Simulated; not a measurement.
# H started on an O site in rocksalt BaO, 64 atoms, charge +1

All numbers come from an electronic-structure code (PAW, plane waves, no spin–orbit coupling) at the single k point (¼, ¼, ¼) without its symmetry partners. The atoms were relaxed with PBEsol in a fixed cell; other functionals are single points on those atoms unless said otherwise. The valence top and gap of the host come from its small cell on a dense mesh, with the band extrema sought between the mesh points, lined up by the mean potential, PBEsol gap 1.84 eV, HSE06 (atoms relaxed with HSE06) gap 3.22 eV. The charge correction uses an assumed dielectric constant of 34.

Relaxed structure:

```yaml
crystal:
  lattice:
    - [10.98076, 0.00000, 0.00000]
    - [0.00000, 10.98076, 0.00000]
    - [0.00000, 0.00000, 10.98076]
  atoms:
    - { symbol: O, position: [0.24968, 0.00027, 0.00017] }
    - { symbol: O, position: [0.24972, 0.00027, 0.50018] }
    - { symbol: O, position: [0.24972, 0.50027, 0.00019] }
    - { symbol: O, position: [0.74967, 0.00027, 0.00015] }
    - { symbol: O, position: [0.74971, 0.00027, 0.50017] }
    - { symbol: O, position: [0.74971, 0.50028, 0.00020] }
    - { symbol: O, position: [0.74974, 0.50026, 0.50019] }
    - { symbol: O, position: [0.00046, 0.25094, 0.00013] }
    - { symbol: O, position: [0.00155, 0.25207, 0.50013] }
    - { symbol: O, position: [0.00041, 0.74949, 0.00009] }
    - { symbol: O, position: [0.00157, 0.74836, 0.50010] }
    - { symbol: O, position: [0.49901, 0.25092, 0.00012] }
    - { symbol: O, position: [0.49781, 0.25207, 0.50012] }
    - { symbol: O, position: [0.49894, 0.74946, 0.00008] }
    - { symbol: O, position: [0.49785, 0.74836, 0.50009] }
    - { symbol: O, position: [0.00050, 0.00023, 0.25088] }
    - { symbol: O, position: [0.00045, 0.00019, 0.74940] }
    - { symbol: O, position: [0.00163, 0.50022, 0.25196] }
    - { symbol: O, position: [0.00161, 0.50019, 0.74826] }
    - { symbol: O, position: [0.49904, 0.00020, 0.25085] }
    - { symbol: O, position: [0.49897, 0.00018, 0.74936] }
    - { symbol: O, position: [0.49791, 0.50019, 0.25196] }
    - { symbol: O, position: [0.49789, 0.50017, 0.74824] }
    - { symbol: O, position: [0.24975, 0.25211, 0.25200] }
    - { symbol: O, position: [0.24971, 0.25205, 0.74829] }
    - { symbol: O, position: [0.24974, 0.74839, 0.25191] }
    - { symbol: O, position: [0.24969, 0.74831, 0.74820] }
    - { symbol: O, position: [0.74976, 0.25099, 0.25092] }
    - { symbol: O, position: [0.74972, 0.25092, 0.74942] }
    - { symbol: O, position: [0.74973, 0.74953, 0.25083] }
    - { symbol: O, position: [0.74967, 0.74943, 0.74932] }
    - { symbol: H, position: [0.24973, 0.50030, 0.50017] }
    - { symbol: Ba, position: [0.99851, 0.00029, 0.00021] }
    - { symbol: Ba, position: [0.99695, 0.00029, 0.50020] }
    - { symbol: Ba, position: [0.99698, 0.50026, 0.00020] }
    - { symbol: Ba, position: [0.98920, 0.50025, 0.50019] }
    - { symbol: Ba, position: [0.50094, 0.00030, 0.00024] }
    - { symbol: Ba, position: [0.50250, 0.00027, 0.50021] }
    - { symbol: Ba, position: [0.50247, 0.50030, 0.00020] }
    - { symbol: Ba, position: [0.51025, 0.50033, 0.50022] }
    - { symbol: Ba, position: [0.24972, 0.24754, 0.00019] }
    - { symbol: Ba, position: [0.24972, 0.23975, 0.50017] }
    - { symbol: Ba, position: [0.24971, 0.75304, 0.00021] }
    - { symbol: Ba, position: [0.24972, 0.76081, 0.50024] }
    - { symbol: Ba, position: [0.74970, 0.24909, 0.00020] }
    - { symbol: Ba, position: [0.74970, 0.24753, 0.50022] }
    - { symbol: Ba, position: [0.74975, 0.75151, 0.00024] }
    - { symbol: Ba, position: [0.74974, 0.75306, 0.50021] }
    - { symbol: Ba, position: [0.24973, 0.00029, 0.24745] }
    - { symbol: Ba, position: [0.24974, 0.00028, 0.75297] }
    - { symbol: Ba, position: [0.24973, 0.50023, 0.23969] }
    - { symbol: Ba, position: [0.24973, 0.50034, 0.76069] }
    - { symbol: Ba, position: [0.74972, 0.00028, 0.24899] }
    - { symbol: Ba, position: [0.74973, 0.00032, 0.75146] }
    - { symbol: Ba, position: [0.74973, 0.50029, 0.24745] }
    - { symbol: Ba, position: [0.74972, 0.50029, 0.75298] }
    - { symbol: Ba, position: [0.99974, 0.25029, 0.25023] }
    - { symbol: Ba, position: [0.99978, 0.25031, 0.75015] }
    - { symbol: Ba, position: [0.99979, 0.75023, 0.25024] }
    - { symbol: Ba, position: [0.99974, 0.75024, 0.75015] }
    - { symbol: Ba, position: [0.49971, 0.25033, 0.25024] }
    - { symbol: Ba, position: [0.49967, 0.25032, 0.75014] }
    - { symbol: Ba, position: [0.49967, 0.75023, 0.25022] }
    - { symbol: Ba, position: [0.49972, 0.75027, 0.75018] }
```

Chemical potentials μ are those of reference phases of the elements at zero temperature by the same functional (the usual solids, diamond for C, grey Sn, and the molecules H2, N2, O2, F2, Cl2, Br2 and S8).

```csv
functional,E(defect) − E(host) − Σ nμ + q·E_VBM (eV),monopole (eV),alignment (eV),formation energy at E_F = VBM (eV),moment (μB),"wall time, shared host"
PBEsol,2.27,0.05,-0.11,2.21,0 (no spin),5 s on NVIDIA GB200 (relaxation)
HSE06 (atoms relaxed with HSE06),1.30,0.05,-0.10,1.25,0 (no spin),22 s on NVIDIA GB200 (relaxation)
```

Task: How does the monopole term follow by hand for this cubic cell?

Result: q²·α·e²/(4πε₀)/(2εL) with the Madelung constant α = 2.837 and e²/4πε₀ = 14.40 eV·Å: 1 × 2.837 × 14.40 / (2 × 34 × 10.981) = 0.05 eV.

HSE06 (atoms relaxed with HSE06) one-electron levels near the gap (the ten most localised at most), from the host's valence top, not corrected for the charge's images:

```
level (eV)  spin  filling  atoms sharing it  element of the atom with most weight
     -0.29  both     2.00              32.2                                spread
     -0.16  both     2.00              36.9                                spread
     -0.16  both     2.00              36.9                                spread
     -0.16  both     2.00              37.8                                spread
```

All elements are taken at their own reference at once; growth conditions shift these energies, within the limits that competing phases set.

One k point and a cell of this size can leave errors of several tenths of an eV in such numbers.
